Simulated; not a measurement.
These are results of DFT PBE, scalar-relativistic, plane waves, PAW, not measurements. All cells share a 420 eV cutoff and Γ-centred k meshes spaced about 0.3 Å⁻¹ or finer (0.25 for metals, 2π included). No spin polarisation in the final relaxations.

These are static total energies at zero pressure. All come from trial cells, and lower structures may exist.

Task: These unrelaxed guesses for SiCl5 are each relaxed within their symmetry. Order them by the energy at which they end, lowest first.
A.

Space group P3m1 (No. 156). a = 5.681 Å, b = 5.681 Å, c = 6.785 Å, α = 90.00°, β = 90.00°, γ = 120.00°
```json
{"atom": "Si", "site": "1a", "symmetry": "3m.", "x": "0.0000", "y": "0.0000", "z": "0.6460"}
{"atom": "Cl", "site": "1c", "symmetry": "3m.", "x": "0.6667", "y": "0.3333", "z": "0.6702"}
{"atom": "Cl", "site": "1a", "symmetry": "3m.", "x": "0.0000", "y": "0.0000", "z": "0.2479"}
{"atom": "Cl", "site": "3d", "symmetry": ".m.", "x": "0.7698", "y": "0.2302", "z": "0.4054"}
```

B.

Space group P-3m1 (No. 164). a = 6.400 Å, b = 6.400 Å, c = 8.600 Å, α = 90.00°, β = 90.00°, γ = 120.00°
```tsv
atom	site	symmetry	x	y	z
Si	2d	3m.	0.3333	0.6667	0.2260
Cl	2c	3m.	0.0000	0.0000	0.1160
Cl	6i	.m.	0.9900	0.4950	0.3040
Cl	2d	3m.	0.3333	0.6667	0.9910
```

C.

Space group Pm (No. 6). a = 4.345 Å, b = 6.028 Å, c = 7.416 Å, α = 90.00°, β = 96.66°, γ = 90.00°
```tsv
atom	site	symmetry	x	y	z
Si	1a	m	0.4753	0.0000	0.3209
Cl	1a	m	0.0542	0.0000	0.2151
Cl	1a	m	0.9995	0.0000	0.9535
Cl	2c	1	0.6944	0.3082	0.5092
Cl	1a	m	0.3857	0.0000	0.0402
```

Result: B (ends in P-3m1, 0 meV/atom), C (ends in Pm, 253 meV/atom), A (ends in P3m1, 268 meV/atom).

The k mesh leaves some 4 meV/atom of noise in the energy of each metallic cell. Weakly bound directions are ill-defined at this level, which has no dispersion term (P-3m1, Pm, P3m1), and this can change margins and order among such cells. In Pm, P3m1 an odd number of electrons in the primitive cell allows no gap without spin; a larger cell or a magnetic state could open one. A magnetic state wasn't ruled out in cells without spin, among them Pm, P3m1. With atoms moved at random, P-3m1 came back. Without a clear test, and held by symmetry: Pm and P3m1.

Some types were kept out of the candidates beforehand, so the set may lack a known form.

Run times: 6 of the runs behind this (PBE cell relaxation; inputs of 6 to 12 atoms) needed 69 s to 2.3 min of wall time each (median 1.9 min), on one thread of AMD EPYC (Zen 3). Launch command: `dft run input.yaml --threads 1 --pin off --max-ram 2560MiB --backend cpu --events-out ev --progress --plain --runs-dir out`. The hosts were shared, and the program was a development build.
